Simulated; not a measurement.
An input:

```yaml
crystal:
  lattice:
    - [3.4181960134, 0.0, 0.0]
    - [0.0, 3.4181960134, 0.0]
    - [0.0, 0.0, 3.4181960134]
  atoms:
    - { symbol: Na, position: [0.0, 0.0, 0.0] }
hamiltonian:
  xc: r2scan
  pseudopotentials:
    kind: paw
    paw:
      Na: "pseudopotentials/Na.paw"
basis:
  ecutwfc: 500
  fft_grid_basis: typed
kpoints:
  mp_grid: { grid: [15, 15, 15], shift: [0, 0, 0] }
magnetization:
  spin_polarized: false
scf:
  occupations: { method: fermi_dirac, width: 0.1 }
```

and its output:

```
Engine: dft, x86_64-unknown-linux-gnu
Pseudopotentials: kind: paw
Pseudopotential: Na, paw, valence charge 9, recommended cutoff 500 eV (meta_gga) 
Functional definition: r2SCAN
  parameter k0 = 0.174
  parameter k1 = 0.065
  parameter a1 = 4.9479
  exchange = r2scan_x(k0 = k0, k1 = k1, a1 = a1)
  correlation = r2scan_c
Crystal: 1 atoms, lattice volume = 39.938 Å³
Basis set: ecut = 500 eV, 1021 PW (Γ), exchange–correlation on 100×100×100 points (64 copies of the dense FFT grid, shifted against one another)
Bands: 9, of which v1, the nominal top of the filled ones, is band 5 counted from 1 (4 counted from 0)
Symmetry: 48 space group operations
Space group: Pm-3m (ITA 221), of the structure as read, at distance tolerance 3.4e-5 Å
k-points: 120 of 3375
Non-local potential: Na, projectors of the file, l = 0: 3, l = 1: 2, l = 2: 1
PAW form: soft (Blöchl's): semilocal exchange-correlation on the pseudo side does not see the compensation charge
PAW frozen core: Na, regenerated for the run's functional (the file was generated under x = pbe(κ = 0.804, μ = 0.2195149727645171), c = pbe(β = 0.06672455060314922))
PAW one-centre angular grid: Na, 302 points (default); XC on 339 of its mesh's 2595 points in the sphere
Initial density: superposition of atomic densities (neutral atoms: chi_scale 0, normalization atom), corrected by the library's trained network
Initial wavefunctions: pseudopotential atomic-orbital guess
Functional: x = r2scan, c = r2scan; τ floored in thin density (d = 2e-4 eV/Å³)
SCF iter   1: F=—  HF=-1488.501123 eV  |F-HF|=—  |Δ(HF+E_count)|=         —  Δρ=6.89e-3  dr2=9.30e-3  dr2_τ=1.16e-4  ethr=1.77e-3  ⟨swp⟩=5.3  Hψ=7025  notcnv=0
SCF iter   2: F=—  HF=-1488.495634 eV  |F-HF|=—  |Δ(HF+E_count)|=   5.49e-3  Δρ=2.36e-3  dr2=1.74e-3  dr2_τ=3.11e-4  ethr=1.03e-4  ⟨swp⟩=2.3  Hψ=3019  notcnv=0  defer=8
SCF iter   3: F=—  HF=-1488.496313 eV  |F-HF|=—  |Δ(HF+E_count)|=   6.80e-4  Δρ=6.11e-4  dr2=1.80e-4  dr2_τ=1.29e-5  ethr=1.94e-5  ⟨swp⟩=2.6  Hψ=1762  notcnv=0  defer=8
SCF iter   4: F=—  HF=-1488.496427 eV  |F-HF|=—  |Δ(HF+E_count)|=   1.14e-4  Δρ=4.42e-5  dr2=8.10e-7  dr2_τ=8.89e-8  ethr=2.00e-6  ⟨swp⟩=2.0  Hψ=1303  notcnv=0  defer=8
SCF iter   5: F=—  HF=-1488.496425 eV  |F-HF|=—  |Δ(HF+E_count)|=   1.36e-6  Δρ=4.08e-6  dr2=1.67e-9  dr2_τ=8.67e-10  ethr=9.00e-9  ⟨swp⟩=2.2  Hψ=1590  notcnv=0  defer=8
SCF iter   6: F=-1488.496425 eV  HF=-1488.496425 eV  |F-HF|=1.12e-10  |Δ(HF+E_count)|=   4.77e-9  Δρ=5.18e-7  dr2=1.01e-10  dr2_τ=1.69e-11  ethr=1.85e-11  ⟨swp⟩=1.0  Hψ=3204  notcnv=0
SCF 1 converged in 6 iterations: F = -1488.496425 eV  dr2 = 1.01e-10
SCF converged after 6 iterations
Free energy (F): -1488.496425 eV
Harris-Foulkes:  -1488.496425 eV  (|F-HF|=1.12e-10)
Internal energy: -1488.480687 eV  (E = F + TS)
E sigma→0 (E₀):  -1488.488556 eV
Entropy (-TS):   -0.015738 eV (-15.738 meV/atom)
Fermi energy:    1.463725 eV
--- Per-component energies (eV) ---
  E_band       = -256.733689
  E_kinetic    = 120.017713
  E_local      = -1482.904751  (includes V_loc(G=0)·N_el)
  E_nonlocal   = 115.891734
  E_hartree    = 546.016144
  E_xc         = -35.640962
  E_vxc        = -53.661018  (∫ρ·V_xc dr)
  E_paw        = -267.756980  (= ΣΔE_a)
  E_vpaw       = -52.960244  (= ΣTr[D̂ρ^β])
  E_aug_tail   = -0.000001  (compensation charges beyond the density's cutoff)
  E_vtau       = 4.850577  (kinetic-family band-sum trace: ∫τ·v_τ [+ j·A + Jᵃ·Aᵃ] dr)
  E_ewald      = -484.077316
  E_core_change = -0.026267  (= ΣΔE_core)
  E_smearing   = -0.015738  (= −TS)
  E_closure    = -0.000000  (closes the sum)
  Σ components = -1488.496425   (vs F -1488.496425, Δ=0.00e0)
```

Launched by

```sh
dft run input.yaml --threads 1 --pin off --max-ram 3584MiB --backend cpu --events-out ev --progress --plain --runs-dir out
```

On 1 thread of Intel(R) Xeon(R) Platinum 8259CL CPU @ 2.50GHz (Skylake/Cascade Lake) (shared host) this took about 6.1 s of wall time and 6 s of CPU time.
